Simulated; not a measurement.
Theory: DFT PBE, scalar-relativistic, plane waves, PAW. Settings: cutoff 420 eV, Γ-centred meshes spaced at most about 0.3 Å⁻¹ (2π included), Gaussian smearing. No spin polarisation.

All energies are static (0 K, no zero-point motion).

Two forms of AlGaN2 were relaxed alike.

A.

```cif
data_structure
_symmetry_space_group_name_H-M 'Pmc2_1'
_symmetry_Int_Tables_number 26
_cell_length_a 3.1739
_cell_length_b 5.4877
_cell_length_c 5.1421
_cell_angle_alpha 90.000
_cell_angle_beta 90.000
_cell_angle_gamma 90.000
_cell_volume 89.56
loop_
_atom_site_label
_atom_site_type_symbol
_atom_site_symmetry_multiplicity
_atom_site_Wyckoff_symbol
_atom_site_fract_x
_atom_site_fract_y
_atom_site_fract_z
_atom_site_occupancy
Al1 Al 2 a 0.00000 0.83426 0.50061 1
Ga1 Ga 2 b 0.50000 0.33153 0.50117 1
N1 N 2 a 0.00000 0.15896 0.37170 1
N2 N 2 b 0.50000 0.67387 0.38651 1
```

B.

```cif
data_structure
_symmetry_space_group_name_H-M 'P3m1'
_symmetry_Int_Tables_number 156
_cell_length_a 3.1722
_cell_length_b 3.1722
_cell_length_c 5.1428
_cell_angle_alpha 90.000
_cell_angle_beta 90.000
_cell_angle_gamma 120.000
_cell_volume 44.82
loop_
_atom_site_label
_atom_site_type_symbol
_atom_site_symmetry_multiplicity
_atom_site_Wyckoff_symbol
_atom_site_fract_x
_atom_site_fract_y
_atom_site_fract_z
_atom_site_occupancy
Al1 Al 1 a 0.00000 0.00000 0.99985 1
Ga1 Ga 1 b 0.33333 0.66667 0.50188 1
N1 N 1 a 0.00000 0.00000 0.37090 1
N2 N 1 b 0.33333 0.66667 0.88738 1
```

Problem. Which form is favoured at zero pressure, and by what margin per atom?

Solution. A is lower, by 5 meV/atom. A has Al and Ga ordered on wurtzite sites, space group Pmc2_1 (No. 26), 11.2 Å³/atom and a gap of 2.84 eV on its mesh; B has Al and Ga ordered on wurtzite sites, space group P3m1 (No. 156), 11.2 Å³/atom and a gap of 2.69 eV. In A, Al is surrounded by 4 N at 1.90–1.91 Å; Ga is surrounded by 4 N at 1.96–1.98 Å; N on its first site is surrounded by 2 Al at 1.90–1.91 Å and 2 Ga at 1.96 Å; 1 more site not described. In B, Al has 4 N at 1.91–1.92 Å; around Ga lie 4 N at 1.95–1.98 Å; N on its first site is surrounded by 1 Al at 1.91 Å and 3 Ga at 1.95 Å; 1 more site not described. Origin: A, invented; B, reached from a Materials Project cell, among other starts.

Kohn–Sham gaps at this level usually fall short of measured ones. Cells relaxed within their symmetry can be saddle points.
